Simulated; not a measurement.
Method: DFT PBE, scalar-relativistic, plane waves, PAW. Several structures of Mg2ZnS3 were relaxed, and the powder pattern of one of them was computed from 10° to 70° in 2θ (λ = 1.5406 Å; lines under 1 % are left out).

Cu Kα1 powder pattern (kinematic, no thermal factors).
2θ (°) (relative intensity): 15.09 (100), 22.72 (67), 25.33 (5), 26.46 (11), 29.61 (9), 34.28 (5), 36.95 (99), 38.33 (24), 39.35 (16), 40.01 (6), 43.10 (4), 46.40 (1), 46.50 (6), 47.95 (52), 52.02 (23), 53.59 (3), 54.48 (12), 54.72 (1), 57.46 (18), 58.71 (1), 59.29 (2), 60.17 (13), 61.00 (2), 63.37 (4), 63.79 (2), 66.43 (17), 67.34 (6), 67.58 (2), 69.38 (2)

Question: Which structure gives it?
A. Space group P-4m2 (No. 115), tetragonal, a = 3.513 Å, c = 11.733 Å. Around Mg lie 5 S at 2.51–2.59 Å; around Zn lie 4 S at 2.48 Å; S on a site of symmetry 2mm has 5 Mg at 2.51–2.59 Å; 1 more site not described.
B. Space group P4/mmm (No. 123), tetragonal, a = 3.572 Å, c = 10.565 Å. Mg is surrounded by 1 S at 2.30 Å and 4 S at 2.65 Å; Zn has 2 S at 2.20 Å; S on a site of symmetry 4/mmm has 2 Mg at 2.30 Å; 1 more site not described.
C. Space group P6/mmm (No. 191), hexagonal, a = 6.505 Å, c = 3.534 Å. Mg has 6 S at 2.58 Å, 2 Mg at 3.53 Å, 3 Mg at 3.76 Å and 3 Zn at 3.76 Å; Zn has 2 Zn at 3.53 Å, 12 S at 3.70 Å and 6 Mg at 3.76 Å (long contacts); around S lie 4 Mg at 2.58 Å, 4 S at 3.25 Å, 2 S at 3.53 Å and 4 Zn at 3.70 Å.
D. Space group Pmm2 (No. 25), orthorhombic, a = 3.443 Å, b = 3.527 Å, c = 9.856 Å. Mg on its first site is surrounded by 4 S at 2.72 Å and 4 S at 3.19 Å; around Zn lie 3 S at 2.26 Å; S on its first site has 6 Mg at 2.72 Å, 1 S at 3.17 Å and 6 S at 3.44–3.53 Å; 3 more sites not described.

Answer: A. Its strongest line, at 2θ = 15.09°, has d = λ/(2 sin θ) = 5.866 Å and is the (0 0 2) reflection of the conventional P-4m2 cell with a = 3.513 Å, c = 11.733 Å. The others have their strongest lines at 26.3° (B); 37.6° (C); 37.6° (D).

The cells needn't be stable.
